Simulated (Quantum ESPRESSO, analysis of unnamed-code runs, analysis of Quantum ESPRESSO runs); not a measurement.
**Reproducing a measured local vibrational mode: U centre (hydride ion on a halide site) in KCl (Quantum ESPRESSO)**

Aim: the local vibrational mode of the U centre (hydride ion on a halide site) in KCl, to be set beside the measurement. Set-up: PBE, JTH 2.0 PBE, 32-site cell, PBE lattice, k: 2x2x2 shifted. The model is a cell of 32 host atoms with 1 Cl taken out and 1 H put in. The frequencies come from force constants among the defect atom and its neighbours, with the masses of the isotopes named. Other potentials or another program check that the number doesn't hang on one set of files.

What was measured. Threefold local mode of H-: 502 cm⁻¹, by infrared absorption (4.2-77 K) (quoted in “Electronic Absorption and Internal and External Vibrational Data of Atomic and Molecular Ions Doped in Alkali Halide Crystals (NSRDS-NBS 52)”, 1974, S. C. Jain, A. V. R. Warrier, S. K. Agarwal, quoting earlier work (1969)). Threefold local mode of D-: 360 cm⁻¹ at 77 K, by infrared absorption (liquid air/nitrogen temperature) (quoted in “Electronic Absorption and Internal and External Vibrational Data of Atomic and Molecular Ions Doped in Alkali Halide Crystals (NSRDS-NBS 52)”, 1974, S. C. Jain, A. V. R. Warrier, S. K. Agarwal, quoting earlier work (1969)). The runs below try to reproduce this.

Program: Quantum ESPRESSO 7.5. Level of theory: Quantum ESPRESSO plane-wave DFT, PBE, JTH 2.0 PBE potentials; relaxation of all atoms of a defect supercell. Results are calculated unless marked as measured.

**1. Set-up**

The cell holds 32 atoms: 16 K, 15 Cl and 1 H. Its edges and angles: a = 11.066 Å, b = 11.066 Å, c = 11.066 Å, α = 109.5°, β = 109.5°, γ = 109.5°. It derives from KCl (space group Fm-3m). Nearest the centre at fractional (0.500, 0.500, 0.500): H27 at 0.00 Å, K6 at 3.19 Å, K12 at 3.19 Å, K15 at 3.19 Å, K7 at 3.19 Å, K16 at 3.19 Å, K10 at 3.19 Å, Cl20 at 4.52 Å.

The host's primitive cell comes from a first run (Quantum ESPRESSO plane-wave DFT, PBE, JTH 2.0 PBE potentials; relaxation of cell and atoms of a defect-free cell): vectors of 4.518, 4.518 and 4.518 Å. That is 32.60 Å³ an atom, 4.6 % over the diffraction cell's volume. The supercell is built on it.

**2. Relaxation, charge 0**

Every later number rests on the structure around the defect, so the atoms are relaxed at the host's lattice first.

pw.in

```
&CONTROL
  calculation = 'relax'
  prefix = 'pwscf'
  outdir = './tmp'
  pseudo_dir = './pseudo'
  tprnfor = .true.
  disk_io = 'low'
  nstep = 70
  forc_conv_thr = 0.00039
  etot_conv_thr = 0.0001
/
&SYSTEM
  ibrav = 0
  nat = 32
  ntyp = 3
  ecutwfc = 40
  ecutrho = 240
  nbnd = 129
  occupations = 'smearing'
  smearing = 'fd'
  degauss = 0.00073499
/
&ELECTRONS
  conv_thr = 3d-08
  electron_maxstep = 100
  mixing_beta = 0.5
/
&IONS
  ion_dynamics = 'bfgs'
/
ATOMIC_SPECIES
K     39.0983 K.GGA_PBE-JTH.UPF
Cl    35.4500 Cl.GGA_PBE-JTH.UPF
H      1.0080 H.GGA_PBE-JTH.UPF
CELL_PARAMETERS angstrom
  -6.3887948391    6.3887948391    6.3887948391
   6.3887948391   -6.3887948391    6.3887948391
   6.3887948391    6.3887948391   -6.3887948391
ATOMIC_POSITIONS crystal
K      0.0000000000    0.0000000000    0.0000000000
K      0.0000000000    0.2500000000    0.7500000000
K      0.0000000000    0.5000000000    0.5000000000
K      0.0000000000    0.7500000000    0.2500000000
K      0.2500000000    0.0000000000    0.7500000000
K      0.2500000000    0.2500000000    0.5000000000
K      0.2500000000    0.5000000000    0.2500000000
K      0.2500000000    0.7500000000    0.0000000000
K      0.5000000000    0.0000000000    0.5000000000
K      0.5000000000    0.2500000000    0.2500000000
K      0.5000000000    0.5000000000    0.0000000000
K      0.5000000000    0.7500000000    0.7500000000
K      0.7500000000    0.0000000000    0.2500000000
K      0.7500000000    0.2500000000    0.0000000000
K      0.7500000000    0.5000000000    0.7500000000
K      0.7500000000    0.7500000000    0.5000000000
Cl     0.0000000000    0.0000000000    0.5000000000
Cl     0.0000000000    0.2500000000    0.2500000000
Cl     0.0000000000    0.5000000000    0.0000000000
Cl     0.0000000000    0.7500000000    0.7500000000
Cl     0.2500000000    0.0000000000    0.2500000000
Cl     0.2500000000    0.2500000000    0.0000000000
Cl     0.2500000000    0.5000000000    0.7500000000
Cl     0.2500000000    0.7500000000    0.5000000000
Cl     0.5000000000    0.0000000000    0.0000000000
Cl     0.5000000000    0.2500000000    0.7500000000
H      0.5000000000    0.5000000000    0.5000000000
Cl     0.5000000000    0.7500000000    0.2500000000
Cl     0.7500000000    0.0000000000    0.7500000000
Cl     0.7500000000    0.2500000000    0.5000000000
Cl     0.7500000000    0.5000000000    0.2500000000
Cl     0.7500000000    0.7500000000    0.0000000000
K_POINTS automatic
2 2 2 1 1 1
```

Started as:

```bash
> OMP_NUM_THREADS=1 mpirun -n 8 pw.x -nk 2 -in pw.in > pw.out
```

Log:

```text
This program is part of the open-source Quantum ESPRESSO suite
     for quantum simulation of materials; please cite
         "P. Giannozzi et al., J. Phys.:Condens. Matter 21 395502 (2009);
         "P. Giannozzi et al., J. Phys.:Condens. Matter 29 465901 (2017);
         "P. Giannozzi et al., J. Chem. Phys. 152 154105 (2020);
          URL
     in publications or presentations arising from this work. More details at

     file K.GGA_PBE-JTH.UPF: wavefunction(s)  3S 4S 3P 4P 0D renormalized
     file Cl.GGA_PBE-JTH.UPF: wavefunction(s)  3S 0S 3P 0P renormalized
     file H.GGA_PBE-JTH.UPF: wavefunction(s)  1S 0S 0P renormalized
     Message from routine setup:
     using ibrav=0 with symmetry is DISCOURAGED, use correct ibrav instead

     K-points division:     npool     =       2
     Subspace diagonalization in iterative solution of the eigenvalue problem:
     a serial algorithm will be used

     --------------------
     sticks:   dense  smooth     PW     G-vecs:    dense   smooth      PW
     Min        1970    1312    350               110543    60166    8350
     Max        1971    1313    351               110544    60167    8352
     Sum        7883    5249   1403               442175   240665   33405

     Using Slab Decomposition

     bravais-lattice index     =            0
     lattice parameter (alat)  =      20.9112  a.u.
     unit-cell volume          =    7039.0398 (a.u.)^3
     number of atoms/cell      =           32
     number of atomic types    =            3
     number of electrons       =       250.00
     number of Kohn-Sham states=          129
     kinetic-energy cutoff     =      40.0000  Ry
     charge density cutoff     =     240.0000  Ry
     scf convergence threshold =      3.0E-08
     mixing beta               =       0.5000
     number of iterations used =            8  plain     mixing
     energy convergence thresh.=      1.0E-04
     force convergence thresh. =      3.9E-04
     Exchange-correlation= SLA PW PBX PBC
                           (   1   4   3   4   0   0   0)
     nstep                     =           70

     celldm(1)=  20.911175  celldm(2)=   0.000000  celldm(3)=   0.000000
     celldm(4)=   0.000000  celldm(5)=   0.000000  celldm(6)=   0.000000

     crystal axes: (cart. coord. in units of alat)
               a(1) = (  -0.577350   0.577350   0.577350 )
               a(2) = (   0.577350  -0.577350   0.577350 )
               a(3) = (   0.577350   0.577350  -0.577350 )

     reciprocal axes: (cart. coord. in units 2 pi/alat)
               b(1) = ( -0.000000  0.866025  0.866025 )
               b(2) = (  0.866025 -0.000000  0.866025 )
               b(3) = (  0.866025  0.866025  0.000000 )

     PseudoPot. # 1 for K  read from file:
     K.GGA_PBE-JTH.UPF
     Pseudo is Projector augmented-wave + core cor, Zval =  9.0
     Generated using ATOMPAW code
     Shape of augmentation charge: SINC**2
     Using radial grid of 1013 points,  5 beta functions with:
                l(1) =   0
                l(2) =   0
                l(3) =   1
                l(4) =   1
                l(5) =   2
     Q(r) pseudized with 0 coefficients

     PseudoPot. # 2 for Cl read from file:
     Cl.GGA_PBE-JTH.UPF
     Pseudo is Projector augmented-wave + core cor, Zval =  7.0
     Generated using ATOMPAW code
     Shape of augmentation charge: SINC**2
     Using radial grid of 1004 points,  4 beta functions with:
                l(1) =   0
                l(2) =   0
                l(3) =   1
                l(4) =   1
     Q(r) pseudized with 0 coefficients

     PseudoPot. # 3 for H  read from file:
     H.GGA_PBE-JTH.UPF
     Pseudo is Projector augmented-wave + core cor, Zval =  1.0
     Generated using ATOMPAW code
     Shape of augmentation charge: SINC**2
     Using radial grid of  777 points,  3 beta functions with:
                l(1) =   0
                l(2) =   0
                l(3) =   1
     Q(r) pseudized with 0 coefficients

     atomic species   valence    mass     pseudopotential
     K                 9.00    39.09830     K ( 1.00)
     Cl                7.00    35.45000     Cl( 1.00)
     H                 1.00     1.00800     H ( 1.00)

     48 Sym. Ops., with inversion, found (36 have fractional translation)

   Cartesian axes

     site n.     atom                  positions (alat units)
         1        K      tau(   1) = (   0.0000000   0.0000000   0.0000000  )
         2        K      tau(   2) = (   0.5773503   0.2886751  -0.2886751  )
         3        K      tau(   3) = (   0.5773503   0.0000000   0.0000000  )
         4        K      tau(   4) = (   0.5773503  -0.2886751   0.2886751  )
         5        K      tau(   5) = (   0.2886751   0.5773503  -0.2886751  )
         6        K      tau(   6) = (   0.2886751   0.2886751   0.0000000  )
         7        K      tau(   7) = (   0.2886751   0.0000000   0.2886751  )
         8        K      tau(   8) = (   0.2886751  -0.2886751   0.5773503  )
         9        K      tau(   9) = (   0.0000000   0.5773503   0.0000000  )
        10        K      tau(  10) = (   0.0000000   0.2886751   0.2886751  )
        11        K      tau(  11) = (   0.0000000   0.0000000   0.5773503  )
        12        K      tau(  12) = (   0.5773503   0.2886751   0.2886751  )
        13        K      tau(  13) = (  -0.2886751   0.5773503   0.2886751  )
        14        K      tau(  14) = (  -0.2886751   0.2886751   0.5773503  )
        15        K      tau(  15) = (   0.2886751   0.5773503   0.2886751  )
        16        K      tau(  16) = (   0.2886751   0.2886751   0.5773503  )
        17        Cl     tau(  17) = (   0.2886751   0.2886751  -0.2886751  )
        18        Cl     tau(  18) = (   0.2886751   0.0000000   0.0000000  )
        19        Cl     tau(  19) = (   0.2886751  -0.2886751   0.2886751  )
        20        Cl     tau(  20) = (   0.8660254   0.0000000   0.0000000  )
        21        Cl     tau(  21) = (   0.0000000   0.2886751   0.0000000  )
        22        Cl     tau(  22) = (   0.0000000   0.0000000   0.2886751  )
        23        Cl     tau(  23) = (   0.5773503   0.2886751   0.0000000  )
        24        Cl     tau(  24) = (   0.5773503   0.0000000   0.2886751  )
        25        Cl     tau(  25) = (  -0.2886751   0.2886751   0.2886751  )
        26        Cl     tau(  26) = (   0.2886751   0.5773503   0.0000000  )
        27        H      tau(  27) = (   0.2886751   0.2886751   0.2886751  )
        28        Cl     tau(  28) = (   0.2886751   0.0000000   0.5773503  )
        29        Cl     tau(  29) = (   0.0000000   0.8660254   0.0000000  )
[...]
ethr =  1.71E-13,  avg # of iterations =  3.0

     negative rho (up, down):  1.272E+00 0.000E+00

     End of self-consistent calculation

          k = 0.4330 0.4330 0.4330 ( 30008 PWs)   bands (ev):

[...]
7.0006

          k = 0.0000 0.0000 0.4330 ( 30072 PWs)   bands (ev):

[...]
7.1476

     the Fermi energy is     2.9630 ev

!    total energy              =   -3003.71755800 Ry
     total all-electron energy =     -3003.717558 Ry
     estimated scf accuracy    <          2.1E-11 Ry
     smearing contrib. (-TS)   =       0.00000000 Ry
     internal energy E=F+TS    =   -3003.71755800 Ry

     The total energy is F=E-TS. E is the sum of the following terms:
     one-electron contribution =    -481.50976273 Ry
     hartree contribution      =     333.31316945 Ry
     xc contribution           =    -254.39301482 Ry
     ewald contribution        =    -938.31798745 Ry
     one-center paw contrib.   =   -1662.80996244 Ry

     convergence has been achieved in   9 iterations

     negative rho (up, down):  1.272E+00 0.000E+00

     Forces acting on atoms (cartesian axes, Ry/au):

[...]
Total force =     0.002596     Total SCF correction =     0.000014
     Energy error            =      5.7E-05 Ry
     Gradient error          =      5.1E-04 Ry/Bohr

     number of scf cycles    =  12
     number of bfgs steps    =  11

     energy             old  =   -3003.7175014635 Ry
     energy             new  =   -3003.7175579971 Ry

     CASE: energy            _new < energy            _old

     new trust radius        =       0.0091982125 bohr
     new conv_thr            =       0.0000000003 Ry

ATOMIC_POSITIONS (crystal)
[...]
NEW-OLD atomic charge density approx. for the potential

     Check: negative core charge=   -0.000006

     negative rho (up, down):  1.271E+00 0.000E+00

     Self-consistent Calculation

     iteration #  1     ecut=    40.00 Ry     beta= 0.50
     Davidson diagonalization with overlap
     ethr =  1.00E-06,  avg # of iterations =  4.0

     Threshold (ethr) on eigenvalues was too large:
     Diagonalizing with lowered threshold

     Davidson diagonalization with overlap
     ethr =  1.65E-08,  avg # of iterations =  4.0

     negative rho (up, down):  1.271E+00 0.000E+00

     total energy              =   -3003.71759597 Ry
     estimated scf accuracy    <       0.00005643 Ry

     iteration #  2     ecut=    40.00 Ry     beta= 0.50
     Davidson diagonalization with overlap
     ethr =  2.26E-08,  avg # of iterations =  3.0

     negative rho (up, down):  1.271E+00 0.000E+00

     total energy              =   -3003.71760926 Ry
     estimated scf accuracy    <       0.00000435 Ry

     iteration #  3     ecut=    40.00 Ry     beta= 0.50
     Davidson diagonalization with overlap
     ethr =  1.74E-09,  avg # of iterations =  4.0

     negative rho (up, down):  1.271E+00 0.000E+00

     total energy              =   -3003.71760865 Ry
     estimated scf accuracy    <       0.00000077 Ry

     iteration #  4     ecut=    40.00 Ry     beta= 0.50
     Davidson diagonalization with overlap
     ethr =  3.07E-10,  avg # of iterations =  4.0

     negative rho (up, down):  1.271E+00 0.000E+00

     total energy              =   -3003.71760889 Ry
     estimated scf accuracy    <       0.00000023 Ry

     iteration #  5     ecut=    40.00 Ry     beta= 0.50
     Davidson diagonalization with overlap
     ethr =  9.31E-11,  avg # of iterations =  3.0

     negative rho (up, down):  1.271E+00 0.000E+00

     total energy              =   -3003.71760897 Ry
     estimated scf accuracy    <       0.00000008 Ry

     iteration #  6     ecut=    40.00 Ry     beta= 0.50
     Davidson diagonalization with overlap
     ethr =  3.12E-11,  avg # of iterations =  4.0

     negative rho (up, down):  1.271E+00 0.000E+00

     total energy              =   -3003.71760896 Ry
     estimated scf accuracy    <       0.00000003 Ry

     iteration #  7     ecut=    40.00 Ry     beta= 0.50
     Davidson diagonalization with overlap
     ethr =  1.23E-11,  avg # of iterations =  3.0

     negative rho (up, down):  1.271E+00 0.000E+00

     total energy              =   -3003.71760897 Ry
     estimated scf accuracy    <          1.9E-09 Ry

     iteration #  8     ecut=    40.00 Ry     beta= 0.50
     Davidson diagonalization with overlap
     ethr =  7.49E-13,  avg # of iterations =  2.0

     negative rho (up, down):  1.271E+00 0.000E+00

     End of self-consistent calculation

          k = 0.4330 0.4330 0.4330 ( 30008 PWs)   bands (ev):

[...]
7.0035

          k = 0.0000 0.0000 0.4330 ( 30072 PWs)   bands (ev):

[...]
-10.3313 -10.3171 -10.3070 -10.2881 -10.2382 -10.2382 -10.2338 -10.2338
   -10.2322 -10.2309 -10.2188 -10.1649 -10.1624 -10.1624 -10.1586  -0.4427
    -0.4110  -0.3673  -0.3673  -0.2516  -0.2280  -0.2280  -0.2119  -0.2021
    -0.1891  -0.1397  -0.1397  -0.1379  -0.0964  -0.0964   0.0093   0.0225
     0.0704   0.0704   0.0930   0.1162   0.1280   0.1324   0.1326   0.1326
     0.1436   0.1446   0.1487   0.1531   0.1531   0.1604   0.1604   0.2246
     0.2333   0.2333   0.2383   0.2512   0.2589   0.2589   0.2743   0.2779
     0.2944   0.2944   0.4044   0.4044   2.1661   5.9786   6.9104   6.9104
     7.1567

     the Fermi energy is     2.9722 ev

!    total energy              =   -3003.71760897 Ry
     total all-electron energy =     -3003.717609 Ry
     estimated scf accuracy    <          9.2E-11 Ry
     smearing contrib. (-TS)   =       0.00000000 Ry
     internal energy E=F+TS    =   -3003.71760897 Ry

     The total energy is F=E-TS. E is the sum of the following terms:
     one-electron contribution =    -481.36900492 Ry
     hartree contribution      =     333.24141005 Ry
     xc contribution           =    -254.39326953 Ry
     ewald contribution        =    -938.38673622 Ry
     one-center paw contrib.   =   -1662.81000835 Ry

     convergence has been achieved in   8 iterations

     negative rho (up, down):  1.271E+00 0.000E+00

     Forces acting on atoms (cartesian axes, Ry/au):

[...]
atom   25 type  2   force =    -0.00000000   -0.00000000   -0.00000000
     atom   26 type  2   force =     0.00000000   -0.00019171    0.00019171
     atom   27 type  3   force =    -0.00000000   -0.00000000    0.00000000
     atom   28 type  2   force =     0.00000000    0.00019171   -0.00019171
     atom   29 type  2   force =    -0.00019171    0.00000000   -0.00019171
     atom   30 type  2   force =     0.00019171   -0.00019171    0.00000000
     atom   31 type  2   force =     0.00019171    0.00000000   -0.00019171
     atom   32 type  2   force =    -0.00019171   -0.00019171    0.00000000

     Total force =     0.001066     Total SCF correction =     0.000032
     Energy error            =      5.1E-05 Ry
     Gradient error          =      2.1E-04 Ry/Bohr

     bfgs converged in  13 scf cycles and  12 bfgs steps
     (criteria: energy <  1.0E-04 Ry, force <  3.9E-04 Ry/Bohr)

     End of BFGS Geometry Optimization

     Final energy             =   -3003.7176089685 Ry

     File ./tmp/pwscf.bfgs deleted, as requested
Begin final coordinates

ATOMIC_POSITIONS (crystal)
[...]
Cl               0.5000000000        0.0000000000       -0.0000000000
Cl               0.5000000000        0.2509243028        0.7490756972
H                0.5000000000        0.5000000000        0.5000000000
Cl               0.5000000000        0.7490756972        0.2509243028
Cl               0.7490756972       -0.0018486057        0.7490756972
Cl               0.7490756972        0.2509243028        0.5000000000
Cl               0.7490756972        0.5000000000        0.2509243028
Cl               0.7490756972        0.7490756972       -0.0018486057
End final coordinates

=------------------------------------------------------------------------------=
   JOB DONE.
=------------------------------------------------------------------------------=
```

Run time: 9.1 min. Hardware: 8 MPI ranks of Arm Neoverse V2, shared host; peak memory 2.2 GiB.

Relaxation path:

```csv
step,energy less that of the first step (eV)
0,0.0000
1,-0.0028
2,-0.0057
3,-0.0099
4,-0.0157
5,-0.0233
6,-0.0322
7,-0.0400
8,-0.0419
9,-0.0422
10,-0.0428
11,-0.0436
12,-0.0443
```

The atoms that moved most (Å):

```csv
atom,dx,dy,dz,length
K7,0.000,0.100,0.000,0.100
K6,0.000,0.000,0.100,0.100
K12,-0.100,0.000,0.000,0.100
K10,0.100,0.000,0.000,0.100
K16,0.000,0.000,-0.100,0.100
K15,0.000,-0.100,0.000,0.100
Cl32,-0.012,-0.012,0.000,0.017
Cl29,-0.012,0.000,-0.012,0.017
```

Final coordinates:

```xyz
32
Lattice="-6.3888 6.3888 6.3888 6.3888 -6.3888 6.3888 6.3888 6.3888 -6.3888" Properties=species:S:1:pos:R:3 pbc="T T T"
K     0.0000    0.0000    0.0000
K     6.3888    3.1944   -3.1944
K     6.3888    0.0000    0.0000
K     6.3888   -3.1944    3.1944
K     3.1944    6.3888   -3.1944
K     3.1944    3.1944    0.1002
K     3.1944    0.1002    3.1944
K     3.1944   -3.1944    6.3888
K     0.0000    6.3888    0.0000
K     0.1002    3.1944    3.1944
K     0.0000    0.0000    6.3888
K     6.2886    3.1944    3.1944
K    -3.1944    6.3888    3.1944
K    -3.1944    3.1944    6.3888
K     3.1944    6.2886    3.1944
K     3.1944    3.1944    6.2886
Cl    3.1944    3.1944   -3.1944
Cl    3.1944    0.0118    0.0118
Cl    3.1944   -3.1944    3.1944
Cl    9.5832   -0.0118   -0.0118
Cl    0.0118    3.1944    0.0118
Cl    0.0118    0.0118    3.1944
Cl    6.3770    3.1944    0.0118
Cl    6.3770    0.0118    3.1944
Cl   -3.1944    3.1944    3.1944
Cl    3.1944    6.3770    0.0118
H     3.1944    3.1944    3.1944
Cl    3.1944    0.0118    6.3770
Cl   -0.0118    9.5832   -0.0118
Cl    0.0118    6.3770    3.1944
Cl    0.0118    3.1944    6.3770
Cl   -0.0118   -0.0118    9.5832
```

Neighbours of H27 at the end:

```csv
atom,distance (Å)
K7,3.094
K16,3.094
K6,3.094
K15,3.094
K12,3.094
K10,3.094
Cl20,4.501
Cl18,4.501
Cl22,4.501
Cl32,4.501
Cl29,4.501
Cl21,4.501
Cl24,4.501
Cl28,4.501
Cl30,4.501
Cl26,4.501
```

First to last step the energy falls by 0.044 eV; the largest move, 0.10 Å, is that of K6 and 5 other atoms alike.

(Continued in part 2 of 2.)

[Logs are printed without paths, hosts, clocks, repeated set-up lines and the standing remarks that a program may print on its own settings, such as how far it seeks lower states.]

[Hosts, paths, dates, database ids (printed as entryN), source tags and the programs' standing remarks are cut or masked in the printed files.]

[For some hosts the program warned that the k-mesh of the response run may be too coarse for force constants and the static dielectric constant; such warnings are not shown here.]
